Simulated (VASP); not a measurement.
Runs of VASP 6.6.1 on MnBr2. The structure is cubic, space group Fm-3m (No. 225). Conventional cell: a = 6.687 Å, b = 6.687 Å, c = 6.687 Å, α = 90.00°, β = 90.00°, γ = 90.00°. Mn (site symmetry m-3m) has 8 Br at 2.90 Å as nearest neighbours. Around Br (site symmetry -43m) lie 4 Mn at 2.90 Å. The cell comes from a database or a generator and needn't be the stable form of this composition.

```tsv
spin	U	fixed moment (μB)	gap on the mesh (eV)	pressure (GPa)	moment (μB)
collinear, zero start	Mn d U = 5 eV	-	none	-7.0	0.00
collinear, random start	Mn d U = 5 eV	-	(a)	1.2	5.00
off	Mn d U = 5 eV	-	none	-7.0	-
collinear, ferromagnetic start	Mn d U = 5 eV	3	-	-3.8	3.00
collinear, random start	Mn d U = 4 eV	-	(b)	0.9	5.00
```

Alike in all rows: task single point; level PBEsol+U; potentials or basis VASP PAW PBE potentials, release 64 (Mn_pv, Br); cell as given; k mesh 5 × 5 × 5; cutoff (eV) 520; smearing gaussian 0.05 eV.

Problem. Fill in the values left out.

Solution. (a) 1.43; (b) 1.45.

Caveats: the PAW data sets were made with another functional, which shifts forces and pressure a little; an odd mesh through Γ misses points on the zone boundary, where band edges often lie (some runs); an odd number of electrons without spin polarisation forces a metal (some runs); a magnetic or distorted state may lie lower (some runs); U without spin polarisation on a metal has little footing (some runs); the total moment is fixed, so each spin has its own Fermi level (some runs).

A k mesh can miss the band edges, and the runs leave out spin-orbit coupling on Br.

A gap of «none» marks a metal or a gap under the smearing width.

Run times: 5 timed runs behind this (PBEsol+U single point; inputs of 3 atoms) took 9.3 to 28 s of wall time each (median 21 s), on one MPI rank of Intel Xeon 6975P-C (Granite Rapids). Launch command: `mpirun -np 1 vasp_std > vasp.out`. The hosts were shared, so the times are rough.
